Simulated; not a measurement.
## NiAs-type ZrBi

The computed numbers are results of PBEsol, scalar-relativistic (no spin polarisation) in a plane-wave PAW code at 420 eV, Γ-centred 8×8×6 mesh, 0.05 eV Gaussian smearing. The datasets are the program's generated set soft_2.

```
CELL_PARAMETERS angstrom
4.24653 0.00000 0.00000
-2.12327 3.67761 0.00000
0.00000 0.00000 6.77509
ATOMIC_POSITIONS crystal
Zr 0.00000 0.00000 0.00000
Zr 0.00000 0.00000 0.50000
Bi 0.33333 0.66667 0.25000
Bi 0.66667 0.33333 0.75000
```

The start was a prototype's sites filled with these elements. The Crystallography Open Database lists the compound in space group Cmcm, so this is a trial structure.

The run above is the reference. The same cell was run again with other input settings; several of them aren't fit for production, so the rows show the settings' effect and aren't properties of the material.

```tsv
keys changed	outcome	ΔE (meV/atom)	P (GPa)	gap on the mesh (eV)	cell moment (μB)	largest force component (eV/Å)	SCF iterations	rough core-seconds	new warnings
none (reference)	converged	0.0	0.0	metal	–	0.000	–	–	–
scf.occupations.width: 0.05 → null; scf.occupations.method: "gaussian" → "tetrahedron"; basis.ecutrho_ratio: 4 → 6	converged	1.2	0.0	metal	–	0.000	6	15	band table not solved further; tetrahedron derivatives may miss energy slope
scf.n_extra_bands: 2; hamiltonian.xc: "pbesol" → "revpbe"	converged	–	4.9	metal	–	0.000	6	13	–
hamiltonian.xc: "pbesol" → "rpbe"	converged	–	5.4	metal	–	0.000	6	13	–
kpoints.mp_grid.grid: [8, 8, 6] → [3, 3, 2]	converged	23.6	-0.2	metal	–	0.000	6	4	–
scf.convergence.dr2_threshold: 1e-08	converged	0.0	0.0	metal	–	0.000	7	14	stress scf threshold loose
basis.xc_grid: 3	converged	0.0	0.0	metal	–	0.000	6	20	–
```

ΔE is the energy with the smearing extrapolated to zero. It is left out where the change alters the Hamiltonian or the spin treatment. The varied runs start from atomic densities (corrected by the program's trained start where that serves), with the default search for lower states unless a row changes it.

Question: What happens with these changes: scf.convergence.dr2_threshold: 1e-11; hamiltonian.dispersion: "d3bj"?

Answer: outcome converged, P (GPa) -3.4, gap on the mesh (eV) metal, largest force component (eV/Å) 0.000, SCF iterations 9, rough core-seconds 17.

Question: What happens with these changes: hamiltonian.hubbard: {"sites": [{"species": "Zr", "l": "d", "u_eff": 1.0}], "double_counting": "amf"}?

Answer: outcome converged, P (GPa) 0.0, gap on the mesh (eV) metal, largest force component (eV/Å) 0.000, SCF iterations 7, rough core-seconds 26, new warnings filled band counts differ across k points.

The pair part of a dispersion correction pulls inward (a three-body part mostly pushes out), and in metals and ionic crystals with large ions it often overbinds.

Of the reference: No spin–orbit coupling, a notable omission for heavy elements.

Hardware used for the timed runs behind this: 4 threads of Arm Neoverse N1. The hosts were shared with other jobs. The program was a development build.
